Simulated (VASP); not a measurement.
Crystal: RhO2.

```
Rh O
1.0
     0.00000    2.39676    2.39676
     2.39676    0.00000    2.39676
     2.39676    2.39676    0.00000
Rh O
1 2
Direct
  0.00000 0.00000 0.00000
  0.25000 0.25000 0.25000
  0.75000 0.75000 0.75000
```

The cell comes from a database or a generator and needn't be the stable form of this composition.

| Item | Value |
| --- | --- |
| Program | VASP 6.6.1 |
| Task | relaxation of cell and atoms |
| Functional | BLYP |
| Potentials or basis | VASP PAW PBE potentials, release 64 (Rh_pv, O) |
| Cutoff | 600 eV |
| k mesh | 10 × 10 × 10 |
| Occupations | fermi-dirac, width 0.05 eV |
| Spin | no spin polarisation |

At the start: pressure 33.6 GPa; volume 9.18 Å³/atom.

Question: How do energy, volume and symmetry change on relaxing?

Answer: Over 17 steps the energy falls by 103.8 meV/atom and the volume is 10.28 Å³/atom (+12.0 %); space group Fm-3m (No. 225, to 0.05 Å).

Step by step:
| step | energy change (eV) | largest force (eV/Å) | pressure (GPa) | volume (Å³) |
| --- | --- | --- | --- | --- |
| 1 | 0.0000 | 0.0000 | 33.62 | 27.54 |
| 2 | 0.1286 | 0.0000 | -23.92 | 35.95 |
| 3 | -0.3110 | 0.0000 | -0.88 | 30.97 |
| 4 | -0.3113 | 0.0000 | -0.17 | 30.87 |
| 5 | -0.3113 | 0.0000 | 0.33 | 30.80 |
| 6 | -0.3113 | 0.0000 | 0.33 | 30.80 |
| 7 | -0.3113 | 0.0000 | 0.31 | 30.81 |
| 8 | -0.3113 | 0.0000 | 0.31 | 30.81 |
| 9 | -0.3113 | 0.0000 | 0.31 | 30.81 |
| 10 | -0.3113 | 0.0000 | 0.31 | 30.81 |
| 11 | -0.3113 | 0.0000 | 0.31 | 30.81 |
| 12 | -0.3113 | 0.0000 | 0.30 | 30.81 |
| 13 | -0.3113 | 0.0000 | 0.30 | 30.81 |
| 14 | -0.3113 | 0.0000 | 0.28 | 30.81 |
| 15 | -0.3113 | 0.0000 | 0.26 | 30.81 |
| 16 | -0.3113 | 0.0000 | 0.21 | 30.82 |
| 17 | -0.3113 | 0.0000 | 0.11 | 30.83 |

Final structure:
```yaml
crystal:
  lattice:
    - [0.00000, 2.48887, 2.48887]
    - [2.48887, 0.00000, 2.48887]
    - [2.48887, 2.48887, 0.00000]
  atoms:
    - { symbol: Rh, position: [0.00000, 0.00000, 0.00000] }
    - { symbol: O, position: [0.25000, 0.25000, 0.25000] }
    - { symbol: O, position: [0.75000, 0.75000, 0.75000] }
```

Caveat: the PAW data sets were made with another functional, which shifts forces and pressure a little; an odd number of electrons without spin polarisation forces a metal; a magnetic or distorted state may lie lower.

The BLYP cell relaxation behind this (3 atoms in its input) needed 2.9 min of wall time on one MPI rank of Intel Xeon 6975P-C (Granite Rapids). Launch command: `mpirun -np 1 vasp_std > vasp.out`. The host was shared with other jobs.
